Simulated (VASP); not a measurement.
**PbSe in VASP: how settings move the PBE single point**

The PBE single point of PbSe (zincblende), under -0.7 % biaxial strain in x and y, z held is repeated with altered inputs. Which of them can be trusted? This is a trial cell built on a prototype, not taken from a measured structure, and it needn't be the compound's ground state.

Code: VASP 6.6.1. PAW datasets, plane waves. These are computed values for a spin-unpolarised cell that may be hypothetical; none is a measurement.

### Step 1. The system as given

The cell comes from an earlier relaxation with r2SCAN in another program, then strained, with the atoms relaxed again.

Space group I-4m2 (No. 119), tetragonal; a = 4.807 Å, c = 6.846 Å in the conventional setting, 39.55 Å³ an atom. Around Pb lie 4 Se at 2.95 Å; around Se lie 4 Pb at 2.95 Å.

The structure in full:

```
CELL_PARAMETERS angstrom
0.00000 3.39890 3.42320
3.39890 0.00000 3.42320
3.39890 3.39890 0.00000
ATOMIC_POSITIONS crystal
Pb 0.00000 0.00000 0.00000
Se 0.25000 0.25000 0.25000
```

### Step 2. The reference run

INCAR

```
ENCUT = 520.000000
SIGMA = 0.020000
EDIFF = 1.00e-07
GGA = PE
PREC = Accurate
IBRION = -1
ISIF = 2
ISMEAR = -1
NBANDS = 17
NELM = 120
NSW = 0
LASPH = .TRUE.
LCHARG = .FALSE.
LWAVE = .FALSE.
LREAL = .FALSE.
```

KPOINTS

```
KPOINTS created by Atomic Simulation Environment
0
Gamma
6 6 6
0 0 0
```

POSCAR

```
Pb Se
 1.0000000000000000
     0.0000000000000000    3.3988993896999999    3.4232041391000001
     3.3988993896999999    0.0000000000000000    3.4232041391000001
     3.3988993896999999    3.3988993896999999    0.0000000000000000
 Pb  Se
   1   1
Cartesian
  0.0000000000000000  0.0000000000000000  0.0000000000000000
  1.6994496948500000  1.6994496948500000  1.7116020695500000
```

A file KPOINTS_OPT adds named points for the levels; it doesn't enter the self-consistent loop.

Potentials: the recommended PBE PAW datasets, 20 valence electrons.

The run is started by

```sh
$ mpirun -np 1 vasp_std
```

### Step 3. Altered input 1

INCAR: that of step 2 with these lines changed.

```diff
@@ -14,2 +14,4 @@
 LWAVE = .FALSE.
-LREAL = .FALSE.
+LREAL = Auto
+IVDW = 12
+MAXMIX = 5
```

KPOINTS is that of step 2.

POSCAR is that of step 2.

### Step 4. Altered input 2

INCAR is that of step 2.

KPOINTS

```
KPOINTS created by Atomic Simulation Environment
0
Gamma
3 3 3
0 0 0
```

POSCAR is that of step 2.

### Step 5. Altered input 3

INCAR: that of step 2 with these lines changed.

```diff
@@ -9,3 +9,2 @@
 NBANDS = 17
-NELM = 120
 NSW = 0
@@ -15 +14,2 @@
 LREAL = .FALSE.
+NELM = 81
```

KPOINTS

```
KPOINTS created by Atomic Simulation Environment
0
Monkhorst-Pack
6 6 6
0 0 0
```

POSCAR is that of step 2.

### Step 6. Altered input 4

INCAR

```
ENCUT = 520.000000
SIGMA = 0.020000
EDIFF = 1.00e-07
PREC = Accurate
IBRION = -1
ISIF = 2
ISMEAR = -1
NBANDS = 17
NSW = 0
LASPH = .TRUE.
LCHARG = .FALSE.
LWAVE = .FALSE.
LREAL = .FALSE.
NELM = 67
GGA = ZZ
```

KPOINTS is that of step 2.

POSCAR is that of step 2.

Before running it: what results should come out? Wanted: for each run, changed; ending; energy change; pressure; electronic steps; usable.

The runs gave:

| run | changed | ending | energy change (meV/atom) | pressure (GPa) | gap on the mesh (eV; negative: overlap) | electronic steps | time | usable |
| --- | --- | --- | --- | --- | --- | --- | --- | --- |
| ref. | – | converged | 0 | 1.2 | 0.70 | 15 | 19 s | yes |
| 1 | LREAL = Auto, IVDW = 12, MAXMIX = 5 | converged | – | 0.7 | 0.70 | 16 | 27 s | yes |
| 2 | mesh 3×3×3 | converged | -33.2 | 0.7 | 1.26 | 15 | 6.6 s | no |
| 3 | NELM = 81, shifted mesh | converged | 0.0 | 1.2 | 0.83 | 15 | 35 s | yes |
| 4 | GGA = ZZ | refused | – | – | – | – | 0.4 s | no |

**Reading.** Of 4 altered inputs, 1 gave no result, 1 ended normally on a faulty or unsound input, 2 gave usable results.

Time and hardware: 4 of the runs behind this (VASP; inputs of 2 atoms) took 6.6 to 35 s of wall time each, on one MPI rank of Intel Xeon 6975P-C. For example: PBE single point, 19 s. The hosts were shared with other jobs, which can slow a run.
